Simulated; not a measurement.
All numbers below come from DFT PBE, scalar-relativistic, plane waves, PAW. Settings: cutoff 420 eV, Γ-centred meshes spaced at most about 0.3 Å⁻¹, and about 0.25 Å⁻¹ or finer for metals (2π included), Gaussian smearing. No spin polarisation in the final relaxations.

All energies are static (0 K, no zero-point motion).

Two forms of InAs were relaxed alike.

A.

```yaml
crystal:
  lattice:
    - [4.01549, 0.00000, 0.00000]
    - [-2.00775, 3.47752, 0.00000]
    - [0.00000, 0.00000, 3.54418]
  atoms:
    - { symbol: In, position: [0.00000, 0.00000, 0.00000] }
    - { symbol: As, position: [0.66667, 0.33333, 0.50000] }
```

B.

```yaml
crystal:
  lattice:
    - [4.26592, 0.00000, 0.00000]
    - [-2.13296, 3.69440, 0.00000]
    - [0.00000, 0.00000, 6.38868]
  atoms:
    - { symbol: In, position: [0.33333, 0.66667, 0.25000] }
    - { symbol: In, position: [0.66667, 0.33333, 0.75000] }
    - { symbol: As, position: [0.00000, 0.00000, 0.00000] }
    - { symbol: As, position: [0.00000, 0.00000, 0.50000] }
```

Question: Which form is favoured at zero pressure, and by what margin per atom?

Answer: B is lower, by 50 meV/atom. A has the tungsten carbide type, space group P-6m2 (No. 187), 24.7 Å³/atom and no gap on its mesh; B has the anti-nickel arsenide type, space group P6_3/mmc (No. 194), 25.2 Å³/atom and no gap. In A, In is surrounded by 6 As at 2.92 Å; around As lie 6 In at 2.92 Å. In B, In has 6 As at 2.94 Å; around As lie 6 In at 2.94 Å and 2 As at 3.19 Å. Both come from invented guesses. The part of the Crystallography Open Database at hand lists InAs in space group No. 216, which no cell shown has.

Cells relaxed within their symmetry can be saddle points.

Timing: of two of the runs behind this (PBE cell relaxation; inputs of 2 to 4 atoms), the shorter needed 1.7 min of wall time and the longer 1.9 min, on one thread of Arm Neoverse V1. Launch command: `dft run input.yaml --threads 1 --pin off --max-ram 2560MiB --backend cpu --events-out ev --progress --plain --runs-dir out`. The hosts were shared with other jobs. The program was a development build.
